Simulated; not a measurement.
Input and output of a single-point calculation on InGa3N4 as one 8-atom ordering (P-4m2) on the zincblende lattice (a PAW code, HSE06). The geometry is the r2SCAN minimum.

```yaml
crystal:
  lattice:
    - [3.2576606463, 0.0, 0.0]
    - [0.0, 3.2576606463, 0.0]
    - [0.0, 0.0, 9.3006318218]
  atoms:
    - { symbol: Ga, position: [0.0, 0.0, 0.7645209148] }
    - { symbol: "N", position: [0.0, 0.5, 0.8823748203] }
    - { symbol: Ga, position: [0.5, 0.5, 0.0] }
    - { symbol: "N", position: [0.5, 0.0, 0.1176251797] }
    - { symbol: Ga, position: [0.0, 0.0, 0.2354790852] }
    - { symbol: "N", position: [0.0, 0.5, 0.3520366159] }
    - { symbol: In, position: [0.5, 0.5, 0.5] }
    - { symbol: "N", position: [0.5, 0.0, 0.6479633841] }
kpoints:
  mp_grid: { grid: [4, 4, 2] }
  band_path:
    path:
      - [0.0, 0.0, 0.0]
      - [0.0, 0.5, 0.0]
      - [0.5, 0.5, 0.0]
      - [0.0, 0.0, 0.5]
      - [0.0, 0.5, 0.5]
      - [0.5, 0.5, 0.5]
    npoints: 1
hamiltonian:
  xc: hse06
scf:
  occupations: { method: fixed }
  n_extra_bands: 6
output:
  forces: true
  stress: true
  eigenvalues: true
```

The output follows, shortened, with numbered blanks.
```
Functional definition: HSE06
  parameter a = 0.25
  parameter omega = 0.11/bohr
  exchange = pbe_x - a*pbe_x_sr(omega) + a*exact_x_sr(omega)
  correlation = pbe_c
Crystal: 8 atoms, lattice volume = 98.702 Å³
[1]
Bands: 42, of which v1, the nominal top of the filled ones, is band 36 counted from 1 (35 counted from 0)
Symmetry: 8 space group operations
Space group: P-4m2 (ITA 115)
k-points: 12 of 32
Exchange kernel: α = 0.2500, screened, ω = 0.2079 Å⁻¹, Wigner–Seitz truncation, v(0) = 1015.5184 eV·Å³, q-mesh 4×4×2
hybrid outer 1: dexx = +3.725e-2 eV, tail = 1.03e-4 eV
hybrid outer 2: dexx = +1.901e-6 eV, tail = 5.33e-8 eV, Δε = 3.62e-3 eV, ΔF = 7.88e-3 eV/Å
hybrid outer 3: dexx = +1.307e-9 eV, tail = 1.03e-9 eV, Δε = 1.20e-4 eV, ΔF = 2.03e-5 eV/Å
hybrid SCF converged: 3 outer / 15 inner (+4 warm-up)
Free energy (F): -18490.205737 eV
[2]
--- Forces (eV/Å), atoms counted from 1 ---
  atom   1  Ga      0.00000      0.00000      0.01283
  atom   2  N       0.00000      0.00000    -0.00386
  atom   3  Ga      0.00000      0.00000      0.00000
  atom   4  N       0.00000      0.00000      0.00386
  atom   5  Ga      0.00000      0.00000    -0.01283
  atom   6  N       0.00000      0.00000      0.15448
  atom   7  In      0.00000      0.00000      0.00000
  atom   8  N       0.00000      0.00000    -0.15448
--- Stress (GPa, compression-positive) ---
       -0.220315       0.000000       0.000000
        0.000000      -0.220315       0.000000
        0.000000       0.000000      -1.030159
  P = ⅓ Tr σ = -0.4903 GPa (-4.903 kbar)
--- Band table (eV; the first three rows and the last of 12) ---
[3]
```

The rows of the band table are 0: (0, 0, 0) = Γ, 1: (0, 0, -1/2) = Z, 2: (0, 1/4, 0), 11: (-1/2, -1/2, -1/2) = A.

Question: What stood in the gaps? They hold the Fermi energy and the band table, cutoff and plane waves at Γ.

Answer:
```
[1]
Basis set: ecut = 420 eV, 1967 PW (Γ)
[2]
Fermi energy:    9.040532 eV
[3]
  k-point 0: bands = […, 7.1994, 7.6861, 7.6861, 8.8473, 9.0405, 9.0405, 11.0715, 13.3906, 14.3340, 14.4720, …]
  k-point 1: bands = […, 7.3355, 7.3797, 8.3303, 8.3303, 8.7329, 8.7329, 12.3325, 12.9605, 13.8208, 14.2054, …]
  k-point 2: bands = […, 7.4449, 7.4676, 7.5965, 7.9014, 8.0657, 8.8566, 13.1880, 14.8316, 15.0071, 15.2650, …]
  k-point 11: bands = […, 5.6334, 5.7522, 5.8064, 5.8064, 5.8472, 5.9539, 14.2111, 14.2111, 14.7695, 14.7695, …]
```
The trailing digits, and the zero of the energies, depend on the potentials and thresholds.

The HSE06 gap is direct at Γ: 2.03 eV. The mean pressure at these positions is -0.5 GPa, compression counted positive. (The program warns that its thresholds are loose for a hybrid's stress.) The largest force is 0.15 eV/Å.

Run as `dft run input.yaml --threads 4 --pin off --max-ram 6451MiB --backend cpu --events-out ev --progress --plain --runs-dir out`.

Question: What wall time did it need on 4 threads of Arm Neoverse V1 (shared host), and how much host memory at the peak?

Answer: About 54 s, with a peak of 1.4 GiB.

Simulation only: spin-unpolarised, and no claim that this is the phase found in nature.

Spin-orbit coupling is left out, which matters wherever the heavy atoms make up the band edges.

The meshes of the hybrids are coarse, so their gaps aren't converged to the digits shown.
